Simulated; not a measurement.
An ordered 4-atom cell of NaYO2 on the rocksalt lattice (R-3m), relaxed with r2SCAN: space group R-3m (No. 166), trigonal; a = 3.403 Å, c = 16.490 Å in the conventional setting, 13.78 Å³ an atom. Na is surrounded by 6 O at 2.52 Å; Y is surrounded by 6 O at 2.29 Å; O is surrounded by 3 Y at 2.29 Å and 3 Na at 2.52 Å. One-shot G0W0@PBE in a PAW code on a 4×4×4 mesh (contour deformation, no spin-orbit coupling), from a PBE gap of 4.452 eV over the mesh points (the G0W0 gap is direct on the mesh); the number N of bands summed and the screening cutoff rise together. No spin polarisation and no zero-point or thermal motion; the cell was built from a prototype and may be hypothetical.

| N | cutoff (eV) | 1000/N | G0W0 gap (eV) |
| --- | --- | --- | --- |
| 105 | 80 | 9.524 | 5.896 |
| 223 | 140 | 4.484 | 6.108 |

Problem. Lay a straight line in 1000/N through these rows.

Solution. The slope is -0.0421 eV per unit of 1000/N and the intercept 6.297 eV.

Problem. Predict the gap at N = 396 (210 eV).

Solution. 6.297 + (-0.0421) × 2.525 = 6.191 eV; the run gives 6.230 eV, +0.039 eV from the line.

Problem. With that run's result added, what limit do the last two rows suggest?

Solution. Their slope is (6.230 − 6.108)/(2.525 − 4.484) = -0.0623, which meets 1/N = 0 at 6.39 eV, against 6.297 eV from the first line. The slope steepens, so 1/N isn't yet asymptotic and the true limit probably lies higher still; the k mesh isn't extrapolated.

Time and hardware: 3 timed runs behind this (inputs of 4 atoms) took 91 s to 7.4 min of wall time each, on 2 threads (processor not recorded). Launch command: `dft run input.yaml --threads 2 --pin off --max-ram 3686MiB --backend cpu --events-out ev --progress --plain --runs-dir out`. The program was a development build.
